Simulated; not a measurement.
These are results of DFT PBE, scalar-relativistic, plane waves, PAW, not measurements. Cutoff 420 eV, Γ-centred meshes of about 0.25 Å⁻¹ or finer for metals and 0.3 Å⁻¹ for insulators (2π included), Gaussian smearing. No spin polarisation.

Temperature and zero-point effects are left out.

Compare these two cells of Ca₂TaO₄, each relaxed at this level.

A.

Space group Imma (No. 74). a = 6.099 Å, b = 6.781 Å, c = 9.702 Å, α = 90.00°, β = 90.00°, γ = 90.00°
| atom | site | symmetry | x | y | z |
| --- | --- | --- | --- | --- | --- |
| Ca | 4e | mm2 | 0.0000 | 0.7500 | 0.1214 |
| Ca | 4b | 2/m.. | 0.5000 | 0.5000 | 0.0000 |
| Ta | 4c | .2/m. | 0.2500 | 0.2500 | 0.2500 |
| O | 8h | m.. | 0.0000 | 0.0246 | 0.2587 |
| O | 8i | .m. | 0.7477 | 0.7500 | 0.9555 |

B.

Space group Pbam (No. 55). a = 5.784 Å, b = 9.813 Å, c = 3.200 Å, α = 90.00°, β = 90.00°, γ = 90.00°
```tsv
atom	site	symmetry	x	y	z
Ca	4h	..m	0.9266	0.6766	0.5000
Ta	2a	..2/m	0.5000	0.5000	0.0000
O	4g	..m	0.3747	0.3102	0.0000
O	4h	..m	0.2656	0.5475	0.5000
```

Question: Which is lower in energy, and by how much?

Answer: B is lower, by 7 meV/atom. A has space group Imma (No. 74), 14.3 Å³/atom and no gap on its mesh; B has space group Pbam (No. 55), 13.0 Å³/atom and no gap. Counting O atoms around Ca and Ta (those within 1.25 times the shortest such distance or 1.15 times the sum of covalent radii; a plus sign parts nearer from farther groups; a slash parts the counts of unlike sites), A has Ca 4/6, Ta 6 and B has Ca 6+1, Ta 6. The denser one is the lower, and pressure would at first widen the difference. Both come from trial cells of a structure search.

The k mesh leaves some 4 meV/atom of noise in the energy of each metallic cell. These runs have no spin–orbit coupling, which can matter for Ta. A magnetic state wasn't ruled out in cells without spin, among them Pbam. Trial moments fell under 0.15 μB along the way in Imma; another start might hold them. B has imaginary phonons (to 312i cm⁻¹), so it is a saddle point at this level. A kick in its own cell came back all the same. Other cells relaxed within their symmetry can be saddle points.

Wall time of the runs, where recorded: PBE single point (4 runs, 14 atoms), 88 s to 2 min each on one thread; PBE cell relaxation (2 runs, 14 atoms), 12 to 13 min each on one thread; PBE phonon run, 22 min on 3 threads. They ran on Intel Xeon at 2.7 GHz. Launch command of the longest: `dft run input.yaml --threads 3 --pin off --max-ram 7680MiB --backend cpu --events-out ev --progress --plain --runs-dir out`. Each time covers all that its run computed. The hosts were shared, so the times are rough. The program was a development build.
